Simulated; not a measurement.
**ZnAu3: a short molecular-dynamics run**

What does ZnAu3 do over 30 steps of 1 fs under a Langevin thermostat at 2000 K? The cell is a randomly packed cell of 16 atoms, taken as it stands, without a relaxation.

All numbers below are computed with an electronic-structure code (DFT PBE, plane waves, PAW, scalar-relativistic, no spin polarisation).

## 1. The starting structure

The cell holds 16 atoms (Au12Zn4): a = 7.845 Å, b = 6.267 Å, c = 6.096 Å, α = 80.24°, β = 87.99°, γ = 85.48°.

Coordinates:

```xyz
16
Lattice="7.7904 0.4014 0.8280 0.1093 6.2350 0.6274 -0.4521 0.4370 6.0635" Properties=species:S:1:pos:R:3 pbc="T T T"
Au    5.4726    2.3483    6.2560
Au    0.5495    0.5063    0.1176
Au    2.8837    1.0923    5.3745
Au    2.5761    3.1637    3.7192
Zn    7.5937    3.3082    1.6845
Zn    7.5415    5.3106    3.2394
Zn    2.2702    5.1996    2.1274
Zn    5.3507    3.8205    2.7676
Au    2.0676    4.8259    5.7360
Au    6.4374    1.4474    3.1454
Au    4.3331    0.4024    1.8014
Au   -0.1688    2.8099    3.9985
Au    2.3113    2.2049    1.2506
Au    1.2107    0.6014    3.2888
Au    4.7634    5.6092    4.9095
Au    7.2568    5.6412    5.9288
```

## 2. Molecular dynamics

input.yaml

```yaml
crystal:
  lattice:
    - [7.790407, 0.401405, 0.827999]
    - [0.109337, 6.235049, 0.627396]
    - [-0.452108, 0.436989, 6.063487]
  atoms:
    - { symbol: Au, position: [0.751094, 0.265076, 0.901756] }
    - { symbol: Au, position: [0.069577, 0.076581, 0.001976] }
    - { symbol: Au, position: [0.416473, 0.0909, 0.820087] }
    - { symbol: Au, position: [0.354478, 0.448231, 0.518599] }
    - { symbol: Zn, position: [0.973921, 0.461073, 0.097112] }
    - { symbol: Zn, position: [0.975958, 0.766352, 0.32168] }
    - { symbol: Zn, position: [0.293439, 0.799056, 0.228102] }
    - { symbol: Zn, position: [0.69685, 0.546521, 0.304737] }
    - { symbol: Au, position: [0.303951, 0.696088, 0.832464] }
    - { symbol: Au, position: [0.846705, 0.15046, 0.387554] }
    - { symbol: Au, position: [0.568687, 0.012646, 0.218132] }
    - { symbol: Au, position: [0.008375, 0.406942, 0.616185] }
    - { symbol: Au, position: [0.299769, 0.325103, 0.131684] }
    - { symbol: Au, position: [0.184452, 0.048688, 0.512171] }
    - { symbol: Au, position: [0.63707, 0.813865, 0.638479] }
    - { symbol: Au, position: [0.964795, 0.789079, 0.764385] }
kpoints:
  mp_grid: { grid: [2, 3, 3] }
magnetization:
  spin_polarized: false
scf:
  occupations: { method: cold, width: 0.05 }
hamiltonian:
  pseudopotentials: { kind: paw }
  xc: pbe
basis:
  ecutwfc: 420
md:
  timestep: 1.0
  n_steps: 30
  ensemble: nvt_langevin
  temperature: 2000.0
  initial_velocities: maxwell_boltzmann
  seed: 328882
accuracy: low
```

Run with:

```
$ dft run input.yaml --threads 2 --pin off --max-ram 2560MiB --backend cpu --events-out ev --progress --plain --runs-dir out
```

What it wrote:

```text
Warning: md: disabling space-group detection — thermal motion breaks the input geometry's symmetry, so no spatial operation reduces the k-mesh or symmetrises the density; time reversal is kept, so that k and −k are solved as one point where they differ and the mesh holds both, and exact exchange and, on two spinor components, a DFT+U term hold to it where the run has them: on two components no moment then forms, and a state that bears one, which a typed moment (crystal.atoms[].spin; refused beside efield: under a hybrid functional) reaches, can lie lower, under hf by electronvolts; crystal.symmetry.detect: false (a key that needs symmetry detection or time reversal refuses this as the deck is read) with time_reversal: false beside it drops time reversal too
Warning: RAYON_NUM_THREADS=2 ignored (pool sized by the plan → 2); use --threads N
Engine: dft, x86_64-unknown-linux-gnu
Pseudopotentials: kind: paw
Pseudopotential: Au, paw, valence charge 19, recommended cutoff 420 eV (normal), Au.paw
Pseudopotential: Zn, paw, valence charge 12, recommended cutoff 420 eV (normal), Zn.paw
Functional definition: PBE
  parameter kappa = 0.804
  parameter beta = 0.06672455060314922
  exchange = pbe_x(kappa = kappa, mu = beta*pi^2/3)
  correlation = pbe_c(beta = beta)
Crystal: 16 atoms, lattice volume = 294.383 Å³
Basis set: ecut = 420 eV, 5749 PW (Γ), exchange–correlation on 108×90×90 points (8 copies of the dense FFT grid, shifted against one another)
Bands: 166, of which v1, the nominal top of the filled ones, is band 138 counted from 1 (137 counted from 0)
Symmetry: 1 space group operations
k-points: 10 of 18 (time reversal used)
Non-local potential: Au, projectors of the file, l = 0: 3, l = 1: 2, l = 2: 2, l = 3: 1
Non-local potential: Zn, projectors of the file, l = 0: 2, l = 1: 2, l = 2: 3, l = 3: 1
PAW form: soft (Blöchl's): semilocal exchange-correlation on the pseudo side does not see the compensation charge
PAW one-centre angular grid: Au, 590 points (default); XC on 64 Gauss nodes
PAW one-centre angular grid: Zn, 590 points (default); XC on 64 Gauss nodes
Initial density: superposition of atomic densities (neutral atoms: chi_scale 0, normalization atom), corrected by the library's trained network
Initial wavefunctions: pseudopotential atomic-orbital guess
Functional: x = pbe(κ = 0.804, μ = 0.2195149727645171), c = pbe(β = 0.06672455060314922)
SCF iter   1: F=—  HF=-171066.262312 eV  |F-HF|=—  |Δ(HF+E_count)|=         —  Δρ=3.11e-3  dr2=4.20e-2  ethr=1.77e-3  ⟨swp⟩=6.0  Hψ=5908  notcnv=0  defer=17
preconditioner: auto → LDOS  [metal: Δε(μ)=0.017 eV  Ē_g=10.194 eV  σ=0.050 eV  W_gap=0.20  n_scr=106 (ndim 8)  ℏωp=29.0 eV  f_vac=0.019  D(μ)=10.07/eV (n_scr^D=74)  β→1.0]
SCF iter   2: F=—  HF=-171066.270463 eV  |F-HF|=—  |Δ(HF+E_count)|=   8.15e-3  S|Δr|=    0.00e0  Δρ=1.50e-3  dr2=9.15e-3  ethr=1.52e-5  ⟨swp⟩=2.0  Hψ=2818  notcnv=0  defer=182
SCF iter   3: F=—  HF=-171066.269471 eV  |F-HF|=—  |Δ(HF+E_count)|=   9.92e-4  S|Δr|=    0.00e0  Δρ=1.06e-3  dr2=5.37e-3  ethr=3.31e-6  ⟨swp⟩=2.0  Hψ=2718  notcnv=0  defer=182
SCF iter   4: F=—  HF=-171066.268255 eV  |F-HF|=—  |Δ(HF+E_count)|=   1.22e-3  S|Δr|=    0.00e0  Δρ=3.55e-4  dr2=1.25e-3  ethr=1.95e-6  ⟨swp⟩=2.0  Hψ=2348  notcnv=0  defer=182
SCF iter   5: F=—  HF=-171066.268057 eV  |F-HF|=—  |Δ(HF+E_count)|=   1.98e-4  S|Δr|=    0.00e0  Δρ=1.80e-4  dr2=2.19e-4  ethr=4.51e-7  ⟨swp⟩=2.0  Hψ=2348  notcnv=0  defer=182
SCF iter   6: F=—  HF=-171066.268022 eV  |F-HF|=—  |Δ(HF+E_count)|=   3.50e-5  S|Δr|=    0.00e0  Δρ=6.86e-5  dr2=3.29e-5  ethr=7.93e-8  ⟨swp⟩=2.0  Hψ=2341  notcnv=0  defer=182
SCF iter   7: F=—  HF=-171066.268027 eV  |F-HF|=—  |Δ(HF+E_count)|=   4.92e-6  S|Δr|=    0.00e0  Δρ=2.79e-5  dr2=3.19e-6  ethr=1.19e-8  ⟨swp⟩=2.0  Hψ=2331  notcnv=0  defer=182
SCF iter   8: F=—  HF=-171066.268078 eV  |F-HF|=—  |Δ(HF+E_count)|=   5.13e-5  S|Δr|=    0.00e0  Δρ=1.43e-5  dr2=8.31e-7  ethr=1.16e-9  ⟨swp⟩=2.0  Hψ=2358  notcnv=0  defer=182
SCF iter   9: F=—  HF=-171066.268078 eV  |F-HF|=—  |Δ(HF+E_count)|=   8.78e-8  S|Δr|=    0.00e0  Δρ=8.26e-6  dr2=2.06e-7  ethr=3.01e-10  ⟨swp⟩=2.0  Hψ=2358  notcnv=0  defer=182
SCF iter  10: F=—  HF=-171066.268078 eV  |F-HF|=—  |Δ(HF+E_count)|=   4.08e-8  S|Δr|=    0.00e0  Δρ=3.51e-6  dr2=4.35e-8  ethr=7.45e-11  ⟨swp⟩=2.0  Hψ=2358  notcnv=0  defer=182
SCF iter  11: F=-171066.268078 eV  HF=-171066.268078 eV  |F-HF|=2.12e-9  |Δ(HF+E_count)|=   2.74e-9  S|Δr|=    0.00e0  Δρ=1.13e-6  dr2=5.67e-9  ethr=5.80e-12  ⟨swp⟩=4.0  Hψ=5328  notcnv=0
SCF 1 converged in 11 iterations: F = -171066.268078 eV  dr2 = 5.67e-9
md step     0: t =     0.00 fs  T =  1875.0 K  F+E_penalty+E_count = -171066.26807795 eV  E_kin = 3.877800 eV  (11 SCF iters)
[... from here on, the SCF cycles and remarks between the steps are left out, and one step in 2 is shown ...]
md step     1: t =     1.00 fs  T =  1848.5 K  F+E_penalty+E_count = -171066.30110159 eV  E_kin = 3.822931 eV  (9 SCF iters)
md step     3: t =     3.00 fs  T =  1720.4 K  F+E_penalty+E_count = -171066.35287338 eV  E_kin = 3.558052 eV  (9 SCF iters)
md step     5: t =     5.00 fs  T =  1865.9 K  F+E_penalty+E_count = -171066.38362252 eV  E_kin = 3.859068 eV  (6 SCF iters)
md step     7: t =     7.00 fs  T =  1889.2 K  F+E_penalty+E_count = -171066.40008504 eV  E_kin = 3.907199 eV  (5 SCF iters)
md step     9: t =     9.00 fs  T =  1807.3 K  F+E_penalty+E_count = -171066.40542376 eV  E_kin = 3.737868 eV  (5 SCF iters)
md step    11: t =    11.00 fs  T =  1791.6 K  F+E_penalty+E_count = -171066.39359432 eV  E_kin = 3.705216 eV  (5 SCF iters)
md step    13: t =    13.00 fs  T =  1879.9 K  F+E_penalty+E_count = -171066.36258938 eV  E_kin = 3.888010 eV  (6 SCF iters)
md step    15: t =    15.00 fs  T =  1907.1 K  F+E_penalty+E_count = -171066.31899875 eV  E_kin = 3.944252 eV  (5 SCF iters)
md step    17: t =    17.00 fs  T =  2001.3 K  F+E_penalty+E_count = -171066.25756626 eV  E_kin = 4.139001 eV  (5 SCF iters)
md step    19: t =    19.00 fs  T =  2058.7 K  F+E_penalty+E_count = -171066.17389384 eV  E_kin = 4.257753 eV  (5 SCF iters)
md step    21: t =    21.00 fs  T =  1989.9 K  F+E_penalty+E_count = -171066.07537841 eV  E_kin = 4.115381 eV  (5 SCF iters)
md step    23: t =    23.00 fs  T =  1792.5 K  F+E_penalty+E_count = -171065.96721337 eV  E_kin = 3.707097 eV  (5 SCF iters)
md step    25: t =    25.00 fs  T =  1924.5 K  F+E_penalty+E_count = -171065.85780328 eV  E_kin = 3.980110 eV  (5 SCF iters)
md step    27: t =    27.00 fs  T =  1967.6 K  F+E_penalty+E_count = -171065.76692233 eV  E_kin = 4.069372 eV  (5 SCF iters)
md step    29: t =    29.00 fs  T =  2168.7 K  F+E_penalty+E_count = -171065.67278580 eV  E_kin = 4.485287 eV  (5 SCF iters)
md step    30: t =    30.00 fs  T =  1973.3 K  F+E_penalty+E_count = -171065.62334532 eV  E_kin = 4.081088 eV  (7 SCF iters)
SCF converged after 7 iterations
Stability not checked: this state was not tested for a lower state beside it, because cold or Methfessel-Paxton smearing, or corrected tetrahedra, fill the levels in a way that the test cannot read (fill_not_monotonic; see scf.lower_state_search)
Free energy (F): -171065.623345 eV
Harris-Foulkes:  -171065.623345 eV  (|F-HF|=6.05e-9)
Internal energy: -171065.621804 eV  (E = F + TS)
E sigma→0 (E₀):  -171065.622831 eV
Entropy (-TS):   -0.001542 eV (-0.096 meV/atom)
Fermi energy:    16.084830 eV
Step filling:    the computed levels leave a gap of 0.0521 eV = 1.0 smearing widths at the electron count; against every level under it full and every level over it empty, smearing changes F+E_penalty+E_count by +0.082 meV and its σ→0 estimate by +0.596 meV
--- Per-component energies (eV) ---
  E_band       = -3064.846150
  E_kinetic    = 7791.207235
  E_local      = -31644.856198  (includes V_loc(G=0)·N_el)
  E_nonlocal   = 3334.043816
  E_hartree    = 13443.552798
  E_xc         = -3288.437180
  E_vxc        = -3515.004673  (∫ρ·V_xc dr)
  E_paw        = -123785.480081  (= ΣΔE_a)
  E_vpaw       = -5917.357471  (= ΣTr[D̂ρ^β])
  E_aug_tail   = 0.015545  (compensation charges beyond the density's cutoff)
  E_ewald      = -36915.667739
  E_smearing   = -0.001542  (= −TS)
  E_closure    = -0.000000  (closes the sum)
  Σ components = -171065.623345   (vs F -171065.623345, Δ=0.00e0)
--- Forces (eV/Å), atoms counted from 1 ---
  atom   1  Au    -0.71476404     0.51719784    -0.45504911
  atom   2  Au     0.66782709    -0.25677835     0.53805010
  atom   3  Au     0.52668004    -1.44337335    -0.30964011
  atom   4  Au     0.79448215     0.25198662    -2.41357685
  atom   5  Zn     0.38515320    -1.21318678    -0.43867555
  atom   6  Zn    -0.09018509     0.42480564     1.00436923
  atom   7  Zn    -2.29123453    -2.95355367    -1.38687745
  atom   8  Zn    -0.75546217    -0.05832404     0.00354383
  atom   9  Au    -0.33391991     1.75171568     1.76189502
  atom  10  Au     0.05687232     0.34675391     0.45484328
  atom  11  Au     3.03246193     0.85937312     0.43724058
  atom  12  Au    -0.27786042     1.09739821    -0.38175595
  atom  13  Au    -0.49819476     0.81557831     0.54657449
  atom  14  Au     0.08769240     0.60698213     0.28968055
  atom  15  Au    -0.87326819    -0.40735254     0.04660226
  atom  16  Au     0.28370798    -0.33916751     0.30276767
  max |Σ_I F_I| component: 5.52e-5 eV/Å
--- MD trajectory: 30 steps, t = 0.0 → 30.0 fs ---
  final state: T = 1973.3 K   F+E_penalty+E_count = -171065.62334532 eV   E_kin = 4.081088 eV
```

Run time: 4 min. Hardware: 2 threads of an x86-64 CPU, shared host; peak memory 1.3 GiB.

## 3. What the atoms did

One step in 2; energies are changes from step 0; msd is the mean square displacement from the start, the centre of mass held:

```
time (fs)  T (K)  potential energy change (meV/atom)  msd Zn (Å²)  msd Au (Å²)
      0.0   1875                                 0.0        0.000        0.000
      2.0   1733                                -3.9        0.000        0.000
      4.0   1812                                -6.4        0.001        0.000
      6.0   1959                                -7.8        0.003        0.001
      8.0   1780                                -8.5        0.006        0.001
     10.0   1771                                -8.3        0.009        0.002
     12.0   1868                                -7.0        0.013        0.003
     14.0   1876                                -4.6        0.017        0.004
     16.0   2059                                -1.5        0.022        0.005
     18.0   2021                                 3.1        0.027        0.007
     20.0   1958                                 8.9        0.033        0.008
     22.0   1892                                15.4        0.040        0.010
     24.0   1853                                22.3        0.046        0.012
     26.0   1855                                28.6        0.054        0.014
     28.0   2089                                34.2        0.061        0.016
     30.0   1973                                40.3        0.070        0.018
```

time (fs), T (K) and a bar:
```
      0.0       1875 ##########
      1.0       1848 #########
      3.0       1720 
      4.0       1812 ######
      5.0       1866 ##########
      7.0       1889 ###########
      8.0       1780 ####
      9.0       1807 ######
     10.0       1771 ###
     12.0       1868 ##########
     13.0       1880 ###########
     14.0       1876 ##########
     16.0       2059 #######################
     17.0       2001 ###################
     18.0       2021 ####################
     20.0       1958 ################
     21.0       1990 ##################
     22.0       1892 ###########
     23.0       1792 #####
     25.0       1924 ##############
     26.0       1855 #########
     27.0       1968 #################
     29.0       2169 ##############################
     30.0       1973 #################
```

Pair distribution over the second half of the run:

```
r (Å)  g Au–Au  g Au–Zn  g Zn–Zn
 0.68     0.00     0.00     0.00
 0.84     0.00     0.00     0.00
 1.00     0.00     0.00     0.00
 1.16     0.00     0.00     0.00
 1.32     0.00     0.00     0.00
 1.48     0.00     0.00     0.00
 1.64     0.00     0.00     0.00
 1.80     0.00     0.00     0.00
 1.96     0.00     0.00     0.00
 2.12     0.00     0.04     0.00
 2.28     0.00     0.42     1.66
 2.44     0.16     0.72     2.65
 2.60     2.35     1.93     5.31
 2.76     4.92     3.51     2.77
 2.92     1.70     2.34     1.81
```

## 4. Positions and forces

Positions (Å) and forces (eV/Å):

```xyz
16
Lattice="7.790 0.401 0.828 0.109 6.235 0.627 -0.452 0.437 6.063" Properties=species:S:1:pos:R:3:forces:R:3 pbc="T T T" time_fs=5.0 T=1866 dE=-0.1155
Au    5.458    2.358    6.267   -0.916    0.217   -0.490
Au    0.539    0.507    0.126    0.127   -0.337    0.032
Au    2.887    1.101    5.370    0.862    0.003    0.140
Au    2.580    3.156    3.723    0.951    0.789   -0.632
Zn    7.584    3.351    1.682    0.256    0.193   -0.251
Zn    7.526    5.324    3.233   -0.431   -0.060    0.151
Zn    2.310    5.253    2.155    0.600   -0.704   -0.251
Zn    5.321    3.833    2.747   -0.933    0.303    0.279
Au    2.089    4.802    5.723    0.410   -0.108    0.484
Au    6.416    1.461    3.150   -0.700   -0.054    0.149
Au    4.326    0.392    1.796    0.353   -0.661    0.240
Au   -0.162    2.795    4.014   -0.254    0.779    0.071
Au    2.329    2.214    1.257    0.117    0.701    0.301
Au    1.213    0.579    3.283    0.554   -0.096   -0.556
Au    4.783    5.590    4.896   -0.278   -0.685   -0.098
Au    7.242    5.659    5.923   -0.718   -0.278    0.429
16
Lattice="7.790 0.401 0.828 0.109 6.235 0.627 -0.452 0.437 6.063" Properties=species:S:1:pos:R:3:forces:R:3 pbc="T T T" time_fs=10.0 T=1771 dE=-0.1336
Au    5.447    2.365    6.274   -0.871    0.281   -0.487
Au    0.523    0.512    0.130    0.278   -0.276    0.122
Au    2.897    1.113    5.372    0.771   -0.304    0.029
Au    2.580    3.153    3.732    0.944    0.733   -0.948
Zn    7.581    3.389    1.686    0.276   -0.028   -0.273
Zn    7.503    5.332    3.212   -0.342   -0.049    0.305
Zn    2.351    5.304    2.177    0.246   -1.087   -0.515
Zn    5.287    3.847    2.728   -0.868    0.231    0.241
Au    2.119    4.778    5.711    0.234    0.335    0.684
Au    6.394    1.478    3.152   -0.573    0.032    0.175
Au    4.321    0.385    1.797    0.662   -0.497    0.274
Au   -0.151    2.778    4.034   -0.266    0.885    0.005
Au    2.345    2.223    1.258   -0.051    0.623    0.359
Au    1.214    0.560    3.275    0.470    0.096   -0.373
Au    4.801    5.568    4.885   -0.487   -0.633   -0.070
Au    7.229    5.671    5.913   -0.422   -0.342    0.473
16
Lattice="7.790 0.401 0.828 0.109 6.235 0.627 -0.452 0.437 6.063" Properties=species:S:1:pos:R:3:forces:R:3 pbc="T T T" time_fs=15.0 T=1907 dE=-0.0509
Au    5.436    2.375    6.285   -0.832    0.350   -0.515
Au    0.509    0.516    0.133    0.415   -0.268    0.222
Au    2.908    1.130    5.373    0.692   -0.593   -0.089
Au    2.584    3.153    3.739    0.940    0.596   -1.335
Zn    7.578    3.422    1.686    0.301   -0.245   -0.287
Zn    7.471    5.339    3.187   -0.248    0.014    0.466
Zn    2.397    5.350    2.199   -0.249   -1.520   -0.780
Zn    5.260    3.859    2.715   -0.828    0.160    0.201
Au    2.153    4.757    5.692    0.064    0.754    0.967
Au    6.370    1.494    3.154   -0.431    0.106    0.231
Au    4.319    0.374    1.796    1.100   -0.264    0.335
Au   -0.139    2.762    4.054   -0.300    0.964   -0.076
Au    2.356    2.227    1.259   -0.179    0.619    0.430
Au    1.210    0.542    3.266    0.382    0.276   -0.191
Au    4.815    5.542    4.878   -0.657   -0.572   -0.067
Au    7.219    5.679    5.906   -0.171   -0.377    0.487
16
Lattice="7.790 0.401 0.828 0.109 6.235 0.627 -0.452 0.437 6.063" Properties=species:S:1:pos:R:3:forces:R:3 pbc="T T T" time_fs=20.0 T=1958 dE=0.1418
Au    5.427    2.392    6.298   -0.794    0.412   -0.516
Au    0.493    0.521    0.136    0.518   -0.258    0.298
Au    2.921    1.152    5.371    0.634   -0.928   -0.144
Au    2.592    3.151    3.746    0.923    0.466   -1.828
Zn    7.579    3.461    1.693    0.331   -0.504   -0.335
Zn    7.431    5.350    3.164   -0.175    0.127    0.634
Zn    2.436    5.395    2.219   -0.838   -2.025   -1.039
Zn    5.243    3.867    2.716   -0.817    0.092    0.147
Au    2.193    4.739    5.671   -0.111    1.163    1.314
Au    6.343    1.510    3.161   -0.303    0.159    0.279
Au    4.314    0.362    1.794    1.708    0.067    0.380
Au   -0.125    2.752    4.072   -0.330    0.995   -0.153
Au    2.363    2.228    1.259   -0.284    0.668    0.500
Au    1.203    0.527    3.256    0.276    0.458    0.012
Au    4.824    5.514    4.870   -0.749   -0.508   -0.047
Au    7.211    5.686    5.900    0.010   -0.383    0.497
16
Lattice="7.790 0.401 0.828 0.109 6.235 0.627 -0.452 0.437 6.063" Properties=species:S:1:pos:R:3:forces:R:3 pbc="T T T" time_fs=25.0 T=1924 dE=0.4103
Au    5.421    2.411    6.307   -0.795    0.456   -0.487
Au    0.478    0.529    0.137    0.615   -0.276    0.410
Au    2.940    1.180    5.372    0.575   -1.228   -0.222
Au    2.600    3.154    3.745    0.883    0.336   -2.217
Zn    7.572    3.514    1.699    0.385   -0.850   -0.402
Zn    7.387    5.364    3.146   -0.104    0.284    0.812
Zn    2.480    5.427    2.227   -1.625   -2.543   -1.239
Zn    5.228    3.876    2.719   -0.821    0.014    0.097
Au    2.229    4.720    5.656   -0.241    1.546    1.590
Au    6.319    1.521    3.163   -0.157    0.254    0.341
Au    4.306    0.356    1.798    2.469    0.514    0.423
Au   -0.115    2.742    4.092   -0.318    1.021   -0.267
Au    2.363    2.226    1.260   -0.394    0.725    0.536
Au    1.202    0.516    3.242    0.182    0.552    0.186
Au    4.836    5.491    4.865   -0.863   -0.460   -0.026
Au    7.205    5.695    5.894    0.208   -0.346    0.465
16
Lattice="7.790 0.401 0.828 0.109 6.235 0.627 -0.452 0.437 6.063" Properties=species:S:1:pos:R:3:forces:R:3 pbc="T T T" time_fs=30.0 T=1973 dE=0.6447
Au    5.409    2.434    6.312   -0.715    0.517   -0.455
Au    0.467    0.534    0.139    0.668   -0.257    0.538
Au    2.966    1.208    5.372    0.527   -1.443   -0.310
Au    2.612    3.159    3.735    0.794    0.252   -2.414
Zn    7.577    3.573    1.702    0.385   -1.213   -0.439
Zn    7.342    5.384    3.132   -0.090    0.425    1.004
Zn    2.523    5.449    2.229   -2.291   -2.954   -1.387
Zn    5.201    3.879    2.737   -0.755   -0.058    0.004
Au    2.259    4.705    5.646   -0.334    1.752    1.762
Au    6.297    1.540    3.160    0.057    0.347    0.455
Au    4.307    0.363    1.807    3.032    0.859    0.437
Au   -0.107    2.729    4.116   -0.278    1.097   -0.382
Au    2.363    2.219    1.258   -0.498    0.816    0.547
Au    1.209    0.506    3.232    0.088    0.607    0.290
Au    4.846    5.466    4.857   -0.873   -0.407    0.047
Au    7.202    5.711    5.896    0.284   -0.339    0.303
```

## 5. What came out

| quantity | value |
| --- | --- |
| length | 30 steps of 1 fs |
| temperature, first and last step | 1875 and 1973 K |
| temperature, second half | mean 1970 K, from 1792 to 2169 K |
| potential energy, second half | +17 meV/atom from the start |
| mean square displacement, second half | Zn 0.042, Au 0.011 Å² |

What this shows: Against a set 2000 K the second half averages 1970 K with a spread of 95 K (in equilibrium 16 atoms would scatter by about 408 K, over a far longer run). Over the second half Zn atoms stand 0.2 Å (root mean square) from where they began, and the farthest move is 0.4 Å. Settings off the usual here: accuracy, scf.occupations.method, scf.occupations.width; they were drawn at random, not all are sound, and the numbers needn't be the system's own. A run of 30 fs with 16 atoms shows the motion but fixes no equilibrium value.
